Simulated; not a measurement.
An input (plane waves, PAW) for LuSe (CsCl-type structure) that has something wrong with it:

```yaml
crystal:
  lattice:
    - [3.4893300141, 0.0, 0.0]
    - [0.0, 3.4893300141, 0.0]
    - [0.0, 0.0, 3.4893300141]
  atoms:
    - { symbol: Lu, position: [0.0, 0.0, 0.0] }
    - { symbol: Se, position: [0.5, 0.5, 0.5] }
basis:
  ecutwfc: "120 eV"
  ecutrho_ratio: 4
kpoints:
  mp_grid: { grid: [10, 10, 10] }
hamiltonian:
  xc: pbe
scf:
  occupations: { method: gaussian, width: 0.05 }
  max_iter: 50
output:
  forces: true
  stress: true
```

Launched as:
```sh
dft run input.yaml --threads 2 --pin off --max-ram 2662MiB --backend cpu --events-out ev --progress --plain --runs-dir out
```

What the program printed:

```
Warning: basis.ecutwfc = 120 eV is below the records' recommended 420 eV, and the density's cutoff is lower with it unless basis.ecutrho_ratio is high enough to keep the records' density cutoff: compare with a run at a higher cutoff
Warning: basis.ecutrho_ratio = 4 (ecutrho = 480 eV) is below the records' recommended 1680 eV
```

SCF trace (energy estimate counted from the last row):
```tsv
iteration	ΔE (eV)	density residual (eV)
1	-70.765	6.09e1
2	-6.177	1.68e1
3	0.036	4.97e-1
4	0.014	6.09e-2
5	2.5e-03	9.24e-4
6	2.2e-03	2.13e-5
7	0.000	5.62e-7
8	0.000	1.83e-8
```

```
SCF 1 converged in 8 iterations: F = -20021.463288 eV  dr2 = 1.83e-8
SCF converged after 8 iterations
Free energy (F): -20021.463288 eV
E sigma→0 (E₀):  -20021.461760 eV
Entropy (-TS):   -0.003057 eV (-1.528 meV/atom)
Fermi energy:    15.096616 eV
--- Forces (eV/Å), atoms counted from 1 ---
  atom   1  Lu     0.00000000     0.00000000     0.00000000
  atom   2  Se     0.00000000     0.00000000     0.00000000
--- Stress (GPa, compression-positive) ---
       10.856747       0.000000       0.000000
        0.000000      10.856747       0.000000
        0.000000       0.000000      10.856747
  P = ⅓ Tr σ = 10.8567 GPa (108.567 kbar)
```

Q: What is wrong with it?

A: A cutoff far too low. Against the sound input: basis.ecutwfc: 420 → "120 eV" (the cap on iterations is only a precaution).

The run converged all the same; its pressure of 11 GPa shows the fault against the sound run's. Its energy lies 91309 meV/atom from the sound one. Run time: 0.93 s on 2 threads of Arm Neoverse V1, on a shared host, peak memory 0.28 GiB. The run before the change (PBE, 420 eV, 10×10×10 mesh) gave:

```tsv
run	P (GPa)	gap on the mesh (eV)	cell moment (μB)	largest force component (eV/Å)
sound	-0.1	metal	–	0.000
spoiled	10.9	metal	–	0.000
```

This is a trial structure; measured cells of the compound in the Crystallography Open Database are in space group Fm-3m (rock salt).

Of that run: The cell is a metal with an odd number of electrons, and spin polarisation wasn't tried.
